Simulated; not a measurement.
# Molecular dynamics of ThSeO in the PbFCl-type structure

Method: PBE, scalar-relativistic; no spin polarisation; PAW, 420 eV, 2×4×2 k-mesh, Gaussian smearing of 0.05 eV; PAW files: the program's generated set soft_2.

The start was a prototype's sites filled with these elements; the Crystallography Open Database holds the compound in this structure.

A 2×1×1 supercell of the relaxed crystal (12 atoms) starts from its ideal positions with Maxwell–Boltzmann velocities for 900 K; NVT with a Langevin thermostat, time step 3.0 fs.

```xyz
12
Lattice="8.077 0.000 0.000 0.000 4.039 0.000 0.000 0.000 7.103" Properties=species:S:1:pos:R:3 pbc="T T T"
Th    2.019    4.039    1.332
Th    4.039    2.019    5.771
O     0.000    4.039    0.000
O     2.019    2.019    7.103
Se    2.019    4.039    4.520
Se    4.039    2.019    2.583
Th    6.058    4.039    1.332
Th    8.077    2.019    5.771
O     4.039    4.039    0.000
O     6.058    2.019    7.103
Se    6.058    4.039    4.520
Se    8.077    2.019    2.583
```

Task: How do temperature, potential energy and pressure develop over the first steps?

Result: Kinetic energy flows into the lattice: the temperature goes from 825 K to a minimum of 379 K at 72 fs and stands at 617 K after 90 fs, with the potential energy 83 meV/atom over the start. Starting from the bottom of their wells, the modes swing together and trade kinetic for potential energy, and the thermostat adds or takes energy besides: kinetic plus potential energy has changed by 56 meV/atom at the last step. On so few atoms its random kicks make the temperature jump from step to step. The run is far too short for thermal averages. The temperature counts 3N degrees of freedom, and the pressure holds the kinetic part.

```
t (fs)  T (K)  E_pot − E_pot(0) (meV/atom)  P (GPa)  rms shift (Å)
   0.0    825                          0.0     0.63          0.000
   3.0    824                          2.1     0.61          0.023
   6.0    782                          7.9     0.67          0.045
   9.0    731                         16.3     0.78          0.066
  12.0    620                         26.3     0.86          0.083
  15.0    530                         36.2     0.97          0.098
  18.0    521                         44.3     1.10          0.110
  21.0    554                         49.5     1.18          0.118
  24.0    509                         51.6     1.13          0.122
  27.0    531                         51.1     1.04          0.124
  30.0    540                         49.1     0.89          0.124
  33.0    613                         47.3     0.78          0.124
  36.0    701                         48.6     0.75          0.126
  39.0    635                         53.9     0.70          0.132
  42.0    563                         61.3     0.71          0.138
  45.0    511                         68.7     0.75          0.144
  48.0    479                         74.2     0.80          0.148
  51.0    498                         77.8     0.90          0.151
  54.0    434                         81.4     0.96          0.154
  57.0    448                         86.2     1.12          0.159
  60.0    441                         91.8     1.30          0.165
  63.0    457                         96.3     1.50          0.171
  66.0    472                         99.4     1.72          0.174
  69.0    471                        101.5     1.93          0.177
  72.0    379                        103.1     2.04          0.179
  75.0    446                        104.1     2.24          0.180
  78.0    483                        102.9     2.34          0.179
  81.0    515                        100.4     2.38          0.177
  84.0    517                         97.0     2.34          0.174
  87.0    503                         91.0     2.21          0.170
  90.0    617                         82.6     2.13          0.164
```

Positions (Å) and forces (eV/Å) at t = 90.0 fs:

```xyz
12
Lattice="8.077 0.000 0.000 0.000 4.039 0.000 0.000 0.000 7.103" Properties=species:S:1:pos:R:3:forces:R:3 pbc="T T T"
Th    1.958    4.160    1.465    1.199   -0.465   -0.795
Th    4.062    2.050    5.791    0.319   -0.222   -0.160
O     0.058    3.959   -0.229   -0.204    0.721    1.261
O     2.046    2.074    7.269   -0.047   -0.236   -0.893
Se    2.063    3.849    4.521    0.087    1.090   -0.159
Se    4.022    1.985    2.673    0.157    0.108   -0.545
Th    6.080    3.918    1.210   -0.672    1.383    0.894
Th    8.244    1.975    5.740   -1.148   -0.166   -0.336
O     4.008    4.130   -0.080    0.411   -0.621    0.416
O     6.058    2.043    7.188   -0.012   -0.720   -1.016
Se    6.129    4.006    4.381   -0.113    0.138    0.844
Se    8.073    2.183    2.491    0.023   -1.011    0.489
```

It ran for 110 s on 8 threads of Arm Neoverse V1, with other jobs on the host, peak memory 1.1 GiB.

For elements this heavy, spin–orbit coupling would shift levels and gaps; it isn't included here. The k-mesh is coarse, so small energy differences aren't converged.
